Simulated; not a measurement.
Cu started at a second open point in zincblende InP, 65 atoms, charge 0

All numbers come from an electronic-structure code (PAW, plane waves, no spin–orbit coupling) at the single k point (¼, ¼, ¼) without its symmetry partners. The atoms were relaxed with PBEsol in a fixed cell; other functionals are single points on those atoms unless said otherwise. The valence top and gap of the host come from its small cell on a dense mesh, with the band extrema sought between the mesh points, lined up by the mean potential, PBEsol gap 0.57 eV, r²SCAN gap 1.11 eV.

Relaxed structure:

```yaml
crystal:
  lattice:
    - [11.75602, 0.00000, 0.00000]
    - [0.00000, 11.75602, 0.00000]
    - [0.00000, 0.00000, 11.75602]
  atoms:
    - { symbol: In, position: [0.00032, 0.00054, 0.00006] }
    - { symbol: In, position: [0.00002, 0.00026, 0.50021] }
    - { symbol: In, position: [0.99993, 0.50045, 0.00168] }
    - { symbol: In, position: [0.00008, 0.50063, 0.49957] }
    - { symbol: In, position: [0.50022, 0.00019, 0.00166] }
    - { symbol: In, position: [0.50031, 0.00047, 0.49968] }
    - { symbol: In, position: [0.50082, 0.50110, 0.00514] }
    - { symbol: In, position: [0.49991, 0.50035, 0.49439] }
    - { symbol: In, position: [0.24978, 0.25020, 0.00050] }
    - { symbol: In, position: [0.24923, 0.24970, 0.49902] }
    - { symbol: In, position: [0.24880, 0.74923, 0.99860] }
    - { symbol: In, position: [0.24972, 0.75102, 0.49972] }
    - { symbol: In, position: [0.74889, 0.24905, 0.99880] }
    - { symbol: In, position: [0.75049, 0.25033, 0.49971] }
    - { symbol: In, position: [0.75103, 0.75157, 0.00094] }
    - { symbol: In, position: [0.74880, 0.74928, 0.49865] }
    - { symbol: In, position: [0.25044, 0.00020, 0.24982] }
    - { symbol: In, position: [0.24979, 0.00049, 0.75017] }
    - { symbol: In, position: [0.24974, 0.50067, 0.24995] }
    - { symbol: In, position: [0.24451, 0.50028, 0.74978] }
    - { symbol: In, position: [0.75020, 0.00054, 0.25020] }
    - { symbol: In, position: [0.75183, 0.00024, 0.75007] }
    - { symbol: In, position: [0.75182, 0.50049, 0.24981] }
    - { symbol: In, position: [0.75533, 0.50108, 0.75072] }
    - { symbol: In, position: [0.99995, 0.25048, 0.24986] }
    - { symbol: In, position: [0.00020, 0.24988, 0.75028] }
    - { symbol: In, position: [0.00033, 0.75027, 0.25020] }
    - { symbol: In, position: [0.99991, 0.75204, 0.75006] }
    - { symbol: In, position: [0.50038, 0.24989, 0.25009] }
    - { symbol: In, position: [0.50004, 0.24464, 0.74994] }
    - { symbol: In, position: [0.50017, 0.75201, 0.24983] }
    - { symbol: In, position: [0.50077, 0.75514, 0.75064] }
    - { symbol: P, position: [0.12516, 0.12531, 0.12542] }
    - { symbol: P, position: [0.12526, 0.12549, 0.62562] }
    - { symbol: P, position: [0.12535, 0.62552, 0.12549] }
    - { symbol: P, position: [0.12385, 0.62682, 0.62421] }
    - { symbol: P, position: [0.62522, 0.12551, 0.12564] }
    - { symbol: P, position: [0.62659, 0.12414, 0.62426] }
    - { symbol: P, position: [0.62650, 0.62678, 0.12626] }
    - { symbol: P, position: [0.62283, 0.62296, 0.62751] }
    - { symbol: P, position: [0.37454, 0.37470, 0.12566] }
    - { symbol: P, position: [0.37641, 0.37666, 0.62629] }
    - { symbol: P, position: [0.37434, 0.87443, 0.12404] }
    - { symbol: P, position: [0.37454, 0.87589, 0.62443] }
    - { symbol: P, position: [0.87425, 0.37454, 0.12415] }
    - { symbol: P, position: [0.87582, 0.37470, 0.62441] }
    - { symbol: P, position: [0.87581, 0.87594, 0.12566] }
    - { symbol: P, position: [0.87423, 0.87451, 0.62417] }
    - { symbol: P, position: [0.37575, 0.12544, 0.37511] }
    - { symbol: P, position: [0.37437, 0.12413, 0.87648] }
    - { symbol: P, position: [0.37428, 0.62687, 0.37378] }
    - { symbol: P, position: [0.37761, 0.62293, 0.87264] }
    - { symbol: P, position: [0.87544, 0.12540, 0.37510] }
    - { symbol: P, position: [0.87575, 0.12552, 0.87514] }
    - { symbol: P, position: [0.87564, 0.62555, 0.37521] }
    - { symbol: P, position: [0.87639, 0.62680, 0.87642] }
    - { symbol: P, position: [0.12509, 0.37616, 0.37491] }
    - { symbol: P, position: [0.12386, 0.37469, 0.87637] }
    - { symbol: P, position: [0.12503, 0.87586, 0.37483] }
    - { symbol: P, position: [0.12528, 0.87607, 0.87496] }
    - { symbol: P, position: [0.62644, 0.37477, 0.37368] }
    - { symbol: P, position: [0.62271, 0.37802, 0.87260] }
    - { symbol: P, position: [0.62509, 0.87607, 0.37514] }
    - { symbol: P, position: [0.62633, 0.87664, 0.87616] }
    - { symbol: Cu, position: [0.49865, 0.49927, 0.74858] }
```

Chemical potentials μ are those of reference phases of the elements at zero temperature by the same functional (the usual solids, diamond for C, grey Sn, and the molecules H2, N2, O2, F2, Cl2, Br2 and S8).

```csv
functional,E(defect) − E(host) − Σ nμ + q·E_VBM (eV),monopole (eV),alignment (eV),formation energy at E_F = VBM (eV),moment (μB),"wall time, shared host"
PBEsol,1.73,0.00,0.00,1.73,0.9,19 s on NVIDIA H100 (relaxation)
r²SCAN,2.16,0.00,0.00,2.16,1.0,28 s on NVIDIA H100
```

r²SCAN one-electron levels near the gap (the ten most localised at most), from the host's valence top:

```csv
level (eV),spin,filling,atoms sharing it,element of the atom with most weight
-0.12,down,1.00,43.0,spread
-0.12,down,1.00,43.1,spread
-0.12,up,1.00,43.4,spread
-0.12,up,1.00,43.4,spread
```

The charge may sit partly in a band of the host, at the cell's one k point and not at the band edge; then the formation energy is too high and the charge correction doesn't apply as it stands.

All elements are taken at their own reference at once; growth conditions shift these energies, within the limits that competing phases set.

One k point and a cell of this size can leave errors of several tenths of an eV in such numbers.
